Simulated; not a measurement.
**Calculated with an electronic-structure code: NbPS, relaxation**

The command:

```bash
dft run input.yaml --threads 2 --pin off --max-ram 3584MiB --backend cpu --events-out ev --progress --plain --runs-dir out
```

The input file (plane waves):

```yaml
crystal:
  lattice:
    - [0.0, 0.0, 4.711284]
    - [3.383212, 0.0, 0.0]
    - [1.691606, 6.024698, -2.355642]
  atoms:
    - { symbol: Nb, position: [0.6188, 0.8812, 0.2376] }
    - { symbol: Nb, position: [0.3812, 0.1188, 0.7624] }
    - { symbol: P, position: [0.221, 0.5, 0.0] }
    - { symbol: P, position: [0.779, 0.5, 0.0] }
    - { symbol: S, position: [0.211, 0.789, 0.422] }
    - { symbol: S, position: [0.789, 0.211, 0.578] }
  symmetry: { tolerance: 0.0003 }
kpoints:
  mp_grid: { grid: [6, 6, 6], shift: [0, 0, 0] }
magnetization:
  spin_polarized: false
scf:
  occupations: { method: fermi_dirac }
  lower_state_search: "off"
hamiltonian:
  pseudopotentials: { kind: paw }
  xc: r2scan
basis:
  ecutwfc: 500
  fft_grid_basis: typed
relax:
  max_steps: 40
  cell: { p_target: 5.0 }
output:
  forces: true
  stress: true
  eigenvalues: true
  bader: true
  populations: true
  elf: true
  write_potential: true
  volumetric_format: npy
  dos:
    e_range: [-12, 8]
    de: 0.05
    projected: { site_lists: { Nb: [Nb], P: [P], S: [S] } }
checkpoint:
  read: saved_state
```

Origin of the cell: a known structure type with other elements, at an estimated volume, so it need not be a known compound.

The smearing width isn't typed, so it takes its default of 0.1 eV.

The saved state is a converged single point of the same cell.

Steps («new basis» is an SCF on plane waves selected anew at the same cell):

| step | ΔH (meV/atom) | max force component (eV/Å) | P (GPa) | volume (Å³) | SCF iterations | step was |
| --- | --- | --- | --- | --- | --- | --- |
| 1 | 0.0 | 1.746 | 2.90 | 96.03 | 6 | accepted |
| 2 | -27.0 | 0.745 | 7.38 | 93.88 | 7 | accepted |
| 3 | -36.7 | 0.396 | 4.85 | 94.78 | 6 | accepted |
| 4 | -37.7 | 0.127 | 4.91 | 94.91 | 6 | accepted |
| 5 | -37.9 | 0.007 | 4.97 | 94.89 | 5 | accepted |
| 6 | -37.9 | 0.002 | 5.03 | 94.86 | 5 | accepted |
| 7 | -37.9 | 0.002 | 5.03 | 94.86 | 5 | new basis |

The starting structure.

Space group Immm (No. 71); the run's cell has a = 4.711 Å, b = 3.383 Å, c = 6.686 Å, α = 75.35°, β = 110.63°, γ = 90.00°. Shortest distances: P–P 2.08 Å, Nb–P 2.58 Å, Nb–S 2.60 Å, Nb–Nb 2.86 Å, S–S 3.05 Å, P–S 3.23 Å.

After:

Space group Immm (No. 71); the run's cell has a = 4.679 Å, b = 3.425 Å, c = 6.592 Å, α = 74.94°, β = 110.79°, γ = 90.00°. Shortest distances: P–P 2.22 Å, Nb–S 2.56 Å, Nb–P 2.57 Å, Nb–Nb 2.94 Å, S–S 3.03 Å, P–S 3.24 Å.

```yaml
crystal:
  lattice:
    - [0.00000, 0.00000, 4.67891]
    - [3.42463, 0.00000, 0.00000]
    - [1.71231, 5.91982, -2.33945]
  atoms:
    - { symbol: Nb, position: [0.62432, 0.87568, 0.24863] }
    - { symbol: Nb, position: [0.37568, 0.12432, 0.75137] }
    - { symbol: P, position: [0.23671, 0.50000, 0.00000] }
    - { symbol: P, position: [0.76329, 0.50000, 0.00000] }
    - { symbol: S, position: [0.21229, 0.78771, 0.42458] }
    - { symbol: S, position: [0.78771, 0.21229, 0.57542] }
```

```
Enthalpy lowered by     : 37.9 meV/atom
Volume change           : -1.22 %
Final pressure          : 5.03 GPa
Relaxation steps listed : 7
Gap on the mesh         : none (metal)
```

Caveats: no moments, though an odd count or open d shells may carry them; the k mesh is coarse if the cell is a metal; the relaxation held the start's symmetry, so the end may be a saddle point.

The run took 100 s of wall time on 2 CPU thread(s) of a shared host, from a saved density.
